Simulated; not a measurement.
# LiCl (001) on Pb(100): work function and capacitance

How does LiCl (001) on Pb(100) act as a gate dielectric or work-function layer?

Program: an electronic-structure code. Level of theory: plane-wave DFT, PBE-D3(BJ), built-in PAW (set soft_1); PAW set soft_1, in the first sound run; inputs show where later runs differ. Results are calculated unless marked as measured.

### 1. Set-up

The cell holds 4 atoms: 4 Pb. Its edges and angles: a = 3.635 Å, b = 3.635 Å, c = 25.205 Å, α = 90.0°, β = 90.0°, γ = 90.0°. Vacuum lies along c.

### 2. The bare metal

The metal alone, strained to the film's lattice, gives the work function from which the change is counted. The dipole correction removes the false field that a one-sided slab makes across the periodic vacuum, so each face gets a flat vacuum level of its own.

Input file input.yaml:

```yaml
crystal:
  lattice:
    - [3.63452886, 0.0, 0.0]
    - [0.0, 3.63452886, 0.0]
    - [0.0, 0.0, 25.2046041098]
  atoms:
    - { symbol: Pb, position: [0.5, 0.5, 0.3570776181] }
    - { symbol: Pb, position: [0.0, 0.0, 0.452359206] }
    - { symbol: Pb, position: [0.5, 0.5, 0.547640794] }
    - { symbol: Pb, position: [0.0, 0.0, 0.6429223819] }
kpoints:
  mp_grid: { grid: [10, 10, 1] }
hamiltonian:
  xc: pbe
  dispersion: d3bj
  pseudopotentials: { kind: paw, paw: { folder: soft_1 } }
scf:
  occupations: { method: fermi_dirac, width: 0.1 }
  convergence: { dr2_threshold: 1.0e-09 }
efield:
  axis: 3
  dipole_correction: true
  ramp_position: 0.97
  ramp_width: 0.06
relax:
  f_tol: 0.01
  max_steps: 90
  constraints: [{ sites: [0, 1] }]
output:
  write_potential: true
  write_density: true
  volumetric_format: npy
```

Started as:

```console
$ dft run input.yaml --threads 4 --pin off --max-ram 8192MiB --backend cpu --events-out ev --progress --plain --runs-dir out
```

Numbers of over 12 decimals in the logs are rounded to 6 here.

Output:

```text
Engine: dft, aarch64-unknown-linux-gnu
Pseudopotentials: kind: paw
Pseudopotential: Pb, paw, valence charge 14, recommended cutoff 420 eV (normal), soft_1/Pb.paw
Functional definition: PBE
  parameter kappa = 0.804
  parameter beta = 0.066725
  exchange = pbe_x(kappa = kappa, mu = beta*pi^2/3)
  correlation = pbe_c(beta = beta)
Crystal: 4 atoms, lattice volume = 332.948 Å³
Basis set: ecut = 420 eV, 6421 PW (Γ), exchange–correlation on 50×50×360 points (8 copies of the dense FFT grid, shifted against one another)
Bands: 34, of which v1, the nominal top of the filled ones, is band 28 counted from 1 (27 counted from 0)
Symmetry: 8 space group operations
k-points: 21 of 100
Non-local potential: Pb, projectors of the file, l = 0: 2, l = 1: 2, l = 2: 2, l = 3: 1
PAW form: soft (Blöchl's): semilocal exchange-correlation on the pseudo side does not see the compensation charge
PAW one-centre angular grid: Pb, 590 points (default); XC on 64 Gauss nodes
Initial density: superposition of atomic densities (neutral atoms: chi_scale 0, normalization atom)
Initial wavefunctions: pseudopotential atomic-orbital guess
Functional: x = pbe(κ = 0.804, μ = 0.219515), c = pbe(β = 0.066725)
iter 1 solved again at ethr=1.32e-3 eV; its pass at ethr=3.10e-3 eV (dr2=7.41e-1 eV) is discarded
SCF iter   1: F=—  HF=-47636.141180 eV  |F-HF|=—  |Δ(HF+E_count)|=         —  Δρ=5.58e-3  dr2=7.78e-1  ethr=1.32e-3  p=0.000 e·Å  D=1.74e-14 V/Å  ΔV_dip=-0.00 eV  dr2_dipole=5.76e-12  V_vac-E_F(+/−)=4.77/4.77 eV  ⟨swp⟩=1.0  Hψ=4096  notcnv=0
efield: sawtooth ramp at fractional position 0.9700 (set: `efield.ramp_position`, or a place that a band, a saddle search or an elastic batch's reference lends), width 0.0600; the density the first Hamiltonian is built on has a dipole p = 0.000 e·Å; the dipole correction subtracts the counter field D = 1.74e-14 V/Å, which shifts the + side's vacuum level by -0.00 eV against the − side's; the planar-averaged density in the ramp window peaks in size at 8.6e-7 e/Å³
preconditioner: auto → LDOS  [metal: Δε(μ)=0.045 eV  Ē_g=15.575 eV  σ=0.100 eV  W_gap=0.11  n_scr=52 (ndim 8)  ℏωp=15.2 eV  f_vac=0.549  D(μ)=1.88/eV (n_scr^D=8)  β→1.0]
SCF iter   2: F=—  HF=-47636.042374 eV  |F-HF|=—  |Δ(HF+E_count)|=   9.88e-2  Δρ=3.64e-3  dr2=1.25e-1  ethr=1.32e-3  p=0.000 e·Å  D=1.31e-5 V/Å  ΔV_dip=-0.00 eV  dr2_dipole=1.77e-7  V_vac-E_F(+/−)=3.92/3.92 eV  ⟨swp⟩=4.3  Hψ=1631  notcnv=0
SCF iter   3: F=—  HF=-47636.031736 eV  |F-HF|=—  |Δ(HF+E_count)|=   1.06e-2  Δρ=1.24e-3  dr2=1.98e-2  ethr=2.23e-4  p=-0.000 e·Å  D=-4.97e-6 V/Å  ΔV_dip=0.00 eV  dr2_dipole=2.97e-8  V_vac-E_F(+/−)=3.97/3.97 eV  ⟨swp⟩=2.3  Hψ=1573  notcnv=0  defer=2
SCF iter   4: F=—  HF=-47636.028790 eV  |F-HF|=—  |Δ(HF+E_count)|=   2.95e-3  Δρ=3.26e-4  dr2=8.35e-4  ethr=3.54e-5  p=0.000 e·Å  D=9.75e-7 V/Å  ΔV_dip=-0.00 eV  dr2_dipole=1.68e-9  V_vac-E_F(+/−)=3.90/3.90 eV  ⟨swp⟩=3.0  Hψ=1358  notcnv=0  defer=2
SCF iter   5: F=—  HF=-47636.028622 eV  |F-HF|=—  |Δ(HF+E_count)|=   1.68e-4  Δρ=6.78e-5  dr2=5.56e-5  ethr=1.49e-6  p=-0.000 e·Å  D=-7.78e-7 V/Å  ΔV_dip=0.00 eV  dr2_dipole=1.84e-11  V_vac-E_F(+/−)=3.88/3.88 eV  ⟨swp⟩=2.0  Hψ=1296  notcnv=0  defer=2
SCF iter   6: F=—  HF=-47636.028622 eV  |F-HF|=—  |Δ(HF+E_count)|=   7.35e-8  Δρ=2.22e-5  dr2=2.63e-6  ethr=9.92e-8  p=0.000 e·Å  D=5.08e-8 V/Å  ΔV_dip=-0.00 eV  dr2_dipole=2.07e-11  V_vac-E_F(+/−)=3.88/3.88 eV  ⟨swp⟩=2.8  Hψ=1269  notcnv=0  defer=2
SCF iter   7: F=—  HF=-47636.028438 eV  |F-HF|=—  |Δ(HF+E_count)|=   1.83e-4  Δρ=6.89e-6  dr2=1.82e-7  ethr=4.69e-9  p=0.000 e·Å  D=7.56e-8 V/Å  ΔV_dip=-0.00 eV  dr2_dipole=3.50e-12  V_vac-E_F(+/−)=3.88/3.88 eV  ⟨swp⟩=2.1  Hψ=1278  notcnv=0  defer=1
SCF iter   8: F=—  HF=-47636.028439 eV  |F-HF|=—  |Δ(HF+E_count)|=   1.21e-7  Δρ=2.14e-6  dr2=3.08e-8  ethr=3.25e-10  p=0.000 e·Å  D=1.53e-8 V/Å  ΔV_dip=-0.00 eV  dr2_dipole=2.17e-12  V_vac-E_F(+/−)=3.88/3.88 eV  ⟨swp⟩=2.0  Hψ=1316  notcnv=0  defer=1
SCF iter   9: F=-47636.028439 eV  HF=-47636.028439 eV  |F-HF|=4.21e-9  |Δ(HF+E_count)|=   1.73e-8  Δρ=3.68e-7  dr2=5.68e-10  ethr=1.79e-12  p=0.000 e·Å  D=9.35e-10 V/Å  ΔV_dip=-0.00 eV  dr2_dipole=3.22e-14  V_vac-E_F(+/−)=3.88/3.88 eV  ⟨swp⟩=7.0  Hψ=5170  notcnv=0
SCF 1 converged in 9 iterations: F = -47636.028439 eV  dr2 = 5.68e-10
  greatest PAW one-centre occupation: 0.979 electrons in one spin orbital (limit 2), on the Pb atom at site 3 (counted from 0), in its partial waves of l = 2
relax step   1: F+E_penalty+E_count = -47636.02843860 eV  Δ(F+E_penalty+E_count) = +0.000e0 eV  max|allowed force component| = 3.510e-1 eV/Å  Δτ_max = 0.0000 Å  (9 SCF iters, accepted)
Initial density: handed on by an earlier stage of this run
Initial wavefunctions: those handed on with the density
iter 1 solved again at ethr=1.09e-5 eV; its pass at ethr=3.10e-3 eV (dr2=6.11e-3 eV) is discarded
SCF iter   1: F=—  HF=-47636.039627 eV  |F-HF|=—  |Δ(HF+E_count)|=         —  Δρ=6.06e-4  dr2=7.37e-3  ethr=1.09e-5  p=-0.000 e·Å  D=-3.25e-9 V/Å  ΔV_dip=0.00 eV  dr2_dipole=2.16e-3  V_vac-E_F(+/−)=3.89/3.89 eV  ⟨swp⟩=2.0  Hψ=2610  notcnv=0  defer=1
efield: sawtooth ramp at fractional position 0.9700 (set: `efield.ramp_position`, or a place that a band, a saddle search or an elastic batch's reference lends), width 0.0600; the density the first Hamiltonian is built on has a dipole p = -0.000 e·Å; the dipole correction subtracts the counter field D = -3.25e-9 V/Å, which shifts the + side's vacuum level by +0.00 eV against the − side's; the planar-averaged density in the ramp window peaks in size at 4.7e-7 e/Å³
preconditioner: auto → LDOS  [metal: Δε(μ)=0.088 eV  Ē_g=15.678 eV  σ=0.100 eV  W_gap=0.22  n_scr=52 (ndim 8)  ℏωp=15.2 eV  f_vac=0.557  D(μ)=1.60/eV (n_scr^D=6)  β→1.0]
SCF iter   2: F=—  HF=-47636.039152 eV  |F-HF|=—  |Δ(HF+E_count)|=   4.75e-4  Δρ=1.88e-4  dr2=8.39e-4  ethr=1.09e-5  p=-0.002 e·Å  D=-1.12e-3 V/Å  ΔV_dip=0.03 eV  dr2_dipole=1.80e-4  V_vac-E_F(+/−)=3.93/3.90 eV  ⟨swp⟩=1.9  Hψ=773  notcnv=0  defer=1
SCF iter   3: F=—  HF=-47636.039094 eV  |F-HF|=—  |Δ(HF+E_count)|=   5.83e-5  Δρ=7.34e-5  dr2=4.26e-5  ethr=1.50e-6  p=-0.001 e·Å  D=-7.35e-4 V/Å  ΔV_dip=0.02 eV  dr2_dipole=2.35e-8  V_vac-E_F(+/−)=3.91/3.89 eV  ⟨swp⟩=2.8  Hψ=1262  notcnv=0  defer=1
SCF iter   4: F=—  HF=-47636.039082 eV  |F-HF|=—  |Δ(HF+E_count)|=   1.15e-5  Δρ=2.56e-5  dr2=5.04e-6  ethr=7.60e-8  p=-0.001 e·Å  D=-7.20e-4 V/Å  ΔV_dip=0.02 eV  dr2_dipole=4.91e-9  V_vac-E_F(+/−)=3.92/3.90 eV  ⟨swp⟩=2.2  Hψ=1309  notcnv=0  defer=1
[...]
efield: sawtooth ramp at fractional position 0.9700 (set: `efield.ramp_position`, or a place that a band, a saddle search or an elastic batch's reference lends), width 0.0600; the density the first Hamiltonian is built on has a dipole p = -0.001 e·Å; the dipole correction subtracts the counter field D = -7.11e-4 V/Å, which shifts the + side's vacuum level by +0.02 eV against the − side's; the planar-averaged density in the ramp window peaks in size at 4.7e-7 e/Å³
preconditioner: auto → LDOS  [metal: Δε(μ)=0.103 eV  Ē_g=15.665 eV  σ=0.100 eV  W_gap=0.25  n_scr=52 (ndim 8)  ℏωp=15.2 eV  f_vac=0.556  D(μ)=1.60/eV (n_scr^D=6)  β→1.0]
SCF iter   2: F=—  HF=-47636.041957 eV  |F-HF|=—  |Δ(HF+E_count)|=   1.88e-5  Δρ=7.79e-5  dr2=2.46e-4  ethr=9.14e-7  p=-0.001 e·Å  D=-6.21e-4 V/Å  ΔV_dip=0.02 eV  dr2_dipole=7.17e-5  V_vac-E_F(+/−)=3.91/3.89 eV  ⟨swp⟩=2.4  Hψ=1265  notcnv=0  defer=1
SCF iter   3: F=—  HF=-47636.041941 eV  |F-HF|=—  |Δ(HF+E_count)|=   1.52e-5  Δρ=2.58e-5  dr2=4.03e-6  ethr=4.40e-7  p=-0.001 e·Å  D=-5.70e-4 V/Å  ΔV_dip=0.01 eV  dr2_dipole=4.19e-7  V_vac-E_F(+/−)=3.90/3.89 eV  ⟨swp⟩=1.7  Hψ=762  notcnv=0  defer=1
SCF iter   4: F=—  HF=-47636.041755 eV  |F-HF|=—  |Δ(HF+E_count)|=   1.87e-4  Δρ=1.19e-5  dr2=1.24e-6  ethr=7.20e-9  p=-0.001 e·Å  D=-4.79e-4 V/Å  ΔV_dip=0.01 eV  dr2_dipole=1.99e-7  V_vac-E_F(+/−)=3.90/3.89 eV  ⟨swp⟩=2.0  Hψ=1325  notcnv=0  defer=1
SCF iter   5: F=—  HF=-47636.041755 eV  |F-HF|=—  |Δ(HF+E_count)|=   1.11e-7  Δρ=2.92e-6  dr2=6.83e-8  ethr=2.21e-9  p=-0.001 e·Å  D=-4.65e-4 V/Å  ΔV_dip=0.01 eV  dr2_dipole=2.56e-8  V_vac-E_F(+/−)=3.90/3.89 eV  ⟨swp⟩=2.5  Hψ=1244  notcnv=0  defer=1
SCF iter   6: F=—  HF=-47636.041755 eV  |F-HF|=—  |Δ(HF+E_count)|=   1.60e-8  Δρ=7.42e-7  dr2=3.48e-9  ethr=1.22e-10  p=-0.001 e·Å  D=-4.67e-4 V/Å  ΔV_dip=0.01 eV  dr2_dipole=2.25e-10  V_vac-E_F(+/−)=3.90/3.89 eV  ⟨swp⟩=2.5  Hψ=1316  notcnv=0  defer=1
SCF iter   7: F=-47636.041755 eV  HF=-47636.041755 eV  |F-HF|=9.46e-11  |Δ(HF+E_count)|=   1.98e-9  Δρ=1.80e-7  dr2=2.98e-10  ethr=1.79e-12  p=-0.001 e·Å  D=-4.66e-4 V/Å  ΔV_dip=0.01 eV  dr2_dipole=3.71e-11  V_vac-E_F(+/−)=3.90/3.89 eV  ⟨swp⟩=8.6  Hψ=4559  notcnv=0
SCF 3 converged in 7 iterations: F = -47636.041755 eV  dr2 = 2.98e-10
relax step   3: F+E_penalty+E_count = -47636.04175466 eV  Δ(F+E_penalty+E_count) = -2.857e-3 eV  max|allowed force component| = 4.451e-2 eV/Å  Δτ_max = 0.0386 Å  (7 SCF iters, accepted)
[...]
relax step   4: F+E_penalty+E_count = -47636.04192209 eV  Δ(F+E_penalty+E_count) = -1.674e-4 eV  max|allowed force component| = 3.293e-2 eV/Å  Δτ_max = 0.0242 Å  (7 SCF iters, accepted)
SCF iter   1: F=—  HF=-47636.042247 eV  |F-HF|=—  |Δ(HF+E_count)|=         —  Δρ=6.27e-5  dr2=2.49e-5  ethr=3.83e-7  p=-0.001 e·Å  D=-3.25e-4 V/Å  ΔV_dip=0.01 eV  dr2_dipole=3.89e-6  V_vac-E_F(+/−)=3.89/3.89 eV  ⟨swp⟩=3.2  Hψ=1869  notcnv=0  defer=1
efield: sawtooth ramp at fractional position 0.9700 (set: `efield.ramp_position`, or a place that a band, a saddle search or an elastic batch's reference lends), width 0.0600; the density the first Hamiltonian is built on has a dipole p = -0.001 e·Å; the dipole correction subtracts the counter field D = -3.25e-4 V/Å, which shifts the + side's vacuum level by +0.01 eV against the − side's; the planar-averaged density in the ramp window peaks in size at 4.3e-7 e/Å³
preconditioner: auto → LDOS  [metal: Δε(μ)=0.106 eV  Ē_g=15.663 eV  σ=0.100 eV  W_gap=0.26  n_scr=52 (ndim 8)  ℏωp=15.2 eV  f_vac=0.555  D(μ)=1.60/eV (n_scr^D=6)  β→1.0]
SCF iter   2: F=—  HF=-47636.042244 eV  |F-HF|=—  |Δ(HF+E_count)|=   2.93e-6  Δρ=1.38e-5  dr2=7.90e-6  ethr=4.45e-8  p=-0.001 e·Å  D=-3.99e-4 V/Å  ΔV_dip=0.01 eV  dr2_dipole=3.12e-6  V_vac-E_F(+/−)=3.90/3.89 eV  ⟨swp⟩=2.0  Hψ=1010  notcnv=0  defer=1
SCF iter   3: F=—  HF=-47636.042241 eV  |F-HF|=—  |Δ(HF+E_count)|=   2.66e-6  Δρ=5.69e-6  dr2=3.23e-7  ethr=1.41e-8  p=-0.001 e·Å  D=-3.76e-4 V/Å  ΔV_dip=0.01 eV  dr2_dipole=6.39e-8  V_vac-E_F(+/−)=3.90/3.89 eV  ⟨swp⟩=1.8  Hψ=834  notcnv=0  defer=1
SCF iter   4: F=—  HF=-47636.042061 eV  |F-HF|=—  |Δ(HF+E_count)|=   1.80e-4  Δρ=1.94e-6  dr2=3.03e-8  ethr=5.78e-10  p=-0.001 e·Å  D=-3.83e-4 V/Å  ΔV_dip=0.01 eV  dr2_dipole=1.18e-9  V_vac-E_F(+/−)=3.90/3.89 eV  ⟨swp⟩=2.0  Hψ=1292  notcnv=0  defer=1
SCF iter   5: F=—  HF=-47636.042061 eV  |F-HF|=—  |Δ(HF+E_count)|=   4.26e-9  Δρ=4.05e-7  dr2=1.43e-9  ethr=5.41e-11  p=-0.001 e·Å  D=-3.85e-4 V/Å  ΔV_dip=0.01 eV  dr2_dipole=4.63e-10  V_vac-E_F(+/−)=3.90/3.89 eV  ⟨swp⟩=2.8  Hψ=1435  notcnv=0  defer=1
SCF iter   6: F=-47636.042061 eV  HF=-47636.042061 eV  |F-HF|=5.82e-11  |Δ(HF+E_count)|=  9.90e-10  Δρ=1.37e-7  dr2=1.21e-10  ethr=1.79e-12  p=-0.001 e·Å  D=-3.84e-4 V/Å  ΔV_dip=0.01 eV  dr2_dipole=1.16e-11  V_vac-E_F(+/−)=3.90/3.89 eV  ⟨swp⟩=8.0  Hψ=4263  notcnv=0
SCF 5 converged in 6 iterations: F = -47636.042061 eV  dr2 = 1.21e-10
relax step   5: F+E_penalty+E_count = -47636.04206114 eV  Δ(F+E_penalty+E_count) = -1.391e-4 eV  max|allowed force component| = 2.080e-3 eV/Å  Δτ_max = 0.0081 Å  (6 SCF iters, accepted)
NSCF: frozen V_eff on 21 k-points
the band table was solved once a step of the walk had ended and its energy, with any forces and stress, was formed, with the checks that follow a solve (3193 applications of the Hamiltonian). They found nothing against the state; the energy, forces and stress were not computed again (output.eigenvalues in the input reference)
SCF converged after 6 iterations
Free energy (F): -47636.042061 eV
Harris-Foulkes:  -47636.042061 eV  (|F-HF|=5.82e-11)
Internal energy: -47635.986637 eV  (E = F + TS)
E sigma→0 (E₀):  -47636.014349 eV
Entropy (-TS):   -0.055424 eV (-13.856 meV/atom)
Fermi energy:    1.596089 eV
Dipole field:    D = -0.000388 V/Å  (p = -0.000714 e·Å, saw-weighted, corrected)
Work function:   Φ+ = 3.8970 eV   Φ− = 3.8872 eV
Levels:          The Fermi level and band energies are counted from a zero that moves with the ramp; work functions are not
--- Per-component energies (eV) ---
  E_band       = -665.025644
  E_kinetic    = 1167.890045
  E_local      = -39214.401196  (includes V_loc(G=0)·N_el)
  E_nonlocal   = 1220.321354
  E_hartree    = 18893.457631
  E_xc         = -820.549161
  E_vxc        = -548.218467  (∫ρ·V_xc dr)
  E_paw        = -41571.960121  (= ΣΔE_a)
  E_vpaw       = -1077.533000  (= ΣTr[D̂ρ^β])
  E_aug_tail   = -0.000025  (compensation charges beyond the density's cutoff)
  E_efield     = 0.000000  (sawtooth field / dipole correction)
  E_vefield    = 0.000665  (∫n·V_field dr)
  E_ewald      = 12690.448786
  E_disp       = -1.193949  (pairwise vdW)
  E_smearing   = -0.055424  (= −TS)
  E_closure    = 0.000000  (closes the sum)
  Σ components = -47636.042061   (vs F -47636.042061, Δ=0.00e0)
--- Forces (eV/Å), atoms counted from 1 ---
  atom   1  Pb     0.00000000     0.00000000     0.24166531
  atom   2  Pb    -0.00000000     0.00000000    -0.24229253
  atom   3  Pb    -0.00000000    -0.00000000    -0.00145363
  atom   4  Pb     0.00000000     0.00000000     0.00208033
  max |Σ_I F_I| component: 5.08e-7 eV/Å
--- Band table (eV; the first three rows and the last of 21) ---
  k-point 0: bands = [... 24 lower, -0.4290, 1.3352, 3.4268, 3.5692, 3.5692, 4.5336, 4.5336, 4.9843, ... 2 higher]
  k-point 1: bands = [... 24 lower, -0.3206, 1.1430, 2.5959, 2.9523, 3.7011, 4.4212, 4.4840, 4.6494, ... 2 higher]
  k-point 2: bands = [... 24 lower, -0.1045, 0.2999, 1.1684, 2.2106, 3.1546, 4.0886, 4.3390, 4.8768, ... 2 higher]
  k-point 20: bands = [... 24 lower, -1.1822, -1.1822, -0.2126, -0.2126, 1.5302, 1.5302, 2.2570, 2.2621, ... 2 higher]
--- Relaxed structure (5 steps of the walk, 5 accepted, 0 SCFs on fresh bases) ---
  F+E_penalty+E_count = -47636.04206114 eV   max|allowed force component| = 2.080e-3 eV/Å
  atoms:
    - { symbol: Pb, position: [0.500000, 0.500000, 0.357078] }
    - { symbol: Pb, position: [0.0, 0.0, 0.452359206] }
    - { symbol: Pb, position: [0.500000, 0.500000, 0.551415] }
    - { symbol: Pb, position: [1.4549779950850165e-18, 0, 0.644002] }
```

The job ended after 27 s (4 threads of Arm Neoverse V1, shared host; peak memory 0.65 GiB).

Relaxation path:

```
step  energy less that of the first step (eV)  largest force component (eV/Å)
   1                                   0.0000                          0.3510
   2                                  -0.0105                          0.1132
   3                                  -0.0133                          0.0445
   4                                  -0.0135                          0.0329
   5                                  -0.0136                          0.0021
```

Forces are held to the 8 operations that the run works with; a distortion that breaks them can't arise in this run.

The atoms that moved most (Å):

```
atom     dx     dy     dz  length
 Pb3  0.000  0.000  0.095   0.095
 Pb4  0.000  0.000  0.027   0.027
```

The relaxed structure:

```xyz
4
Lattice="3.6345 0.0000 0.0000 0.0000 3.6345 0.0000 0.0000 0.0000 25.2046" Properties=species:S:1:pos:R:3
Pb    1.8173    1.8173    9.0000
Pb    0.0000    0.0000   11.4015
Pb    1.8173    1.8173   13.8982
Pb    0.0000    0.0000   16.2318
```

Numbers from this step:

```yaml
energy_at_zero_smearing: -47636.0143 eV
work_function_upper_face: 3.897 eV
dipole_along_the_normal: -7.14e-4 e·Å
```

Running mean over 2.402 and then 2.57 Å of the planar mean; the ramp of the sawtooth is left out. The electron's electrostatic potential energy less the Fermi level by z:

z (Å), electron's electrostatic potential energy less the Fermi level (eV) and a bar from the least value:
```
      3.5       3.89 ##############################
      4.0       3.88 ##############################
      4.5       3.88 ##############################
      5.0       3.86 ##############################
      5.5       3.79 ##############################
      6.0       3.56 #############################
      6.5       2.93 ###########################
      7.0       1.80 #######################
      7.5       0.29 ##################
      8.0      -1.35 #############
      8.5      -2.89 ########
      9.0      -4.07 ####
      9.5      -4.74 ##
     10.0      -4.99 #
     10.5      -5.03 #
     11.0      -4.98 #
     11.5      -4.90 #
     12.0      -4.83 #
     12.5      -4.80 #
     13.0      -4.83 #
     13.5      -4.93 #
     14.0      -5.08 #
     14.5      -5.21 
     15.0      -5.24 
     15.5      -5.11 
     16.0      -4.60 ##
     16.5      -3.59 #####
     17.0      -2.12 ##########
     17.5      -0.47 ################
     18.0       1.14 #####################
     18.5       2.48 #########################
     19.0       3.34 ############################
     19.5       3.72 #############################
     20.0       3.84 ##############################
     20.5       3.88 ##############################
     21.0       3.89 ##############################
     21.5       3.90 ##############################
     22.0       3.90 ##############################
```

The relaxation took 5 steps and lowered the energy by 0.014 eV; the largest force on the free atoms ends at 0.0021 eV/Å.

The work function of the upper face is 3.90 eV.

[end of part 1 of 5]

[Logs are printed without paths, hosts, clocks, repeated set-up lines and the standing remarks that a program may print on its own settings, such as how far it seeks lower states.]

[Hosts, paths, dates, database ids (printed as entryN), source tags and the programs' standing remarks are cut or masked in the printed files.]

[Maps of the electrostatic potential energy from the program leave out the sawtooth potential of an applied field or a dipole correction, so their vacuum need not be flat; planar profiles and work functions include it.]
